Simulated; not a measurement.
BeTe in the wurtzite structure (r2SCAN geometry), in the program:

```xyz
4
Lattice="3.9866 0.0000 0.0000 -1.9933 3.4525 0.0000 0.0000 0.0000 6.5812" Properties=species:S:1:pos:R:3 pbc="T T T"
Be    0.0000    2.3017    0.0048
Be    1.9933    1.1508    3.2954
Te    0.0000    2.3017    2.4632
Te    1.9933    1.1508    5.7538
```

G0W0@PBE with 340 empty bands, a screening cutoff of 140 eV and a 6×6×2 mesh (PAW, contour deformation) gives 3.097 eV over the mesh points, from a PBE gap of 2.236 eV; it sums over 358 bands with 337 plane waves in the screening and a wave cutoff of 420 eV. G0W0 values are finite-basis, finite-mesh values. Spin-unpolarised throughout. Whether this structure exists isn't addressed.

Problem. Estimate the gap with starting point LDA.

Solution. 3.041 eV (-0.056 eV), from a Kohn-Sham gap of 2.191 eV.

Problem. Estimate the gap with empty bands 625, screening cutoff 210 eV.

Solution. 3.152 eV (+0.055 eV), from a Kohn-Sham gap of 2.236 eV.

Problem. Another run gave a Kohn-Sham gap of 2.575 eV and a G0W0 gap of 3.282 eV, summing over 358 bands with 337 plane waves in the screening and a wave cutoff of 500 eV. What was changed?

Solution. Starting point r2SCAN, with them a wave cutoff of 500 eV. The Kohn-Sham gap has moved while bands and screening basis stay; the higher wave cutoff is that of a meta-GGA.

No spin-orbit coupling is included; it can move band edges with weight on the heavy atoms by tenths of an eV.

Timing: 4 timed runs behind this (inputs of 4 atoms) took 4.2 to 19 min of wall time each, on 2 threads of Intel Xeon Platinum 8259CL (Skylake/Cascade Lake). Launch command: `dft run input.yaml --threads 2 --pin off --max-ram 3686MiB --backend cpu --events-out ev --progress --plain --runs-dir out`. The hosts were shared, and the program was a development build.
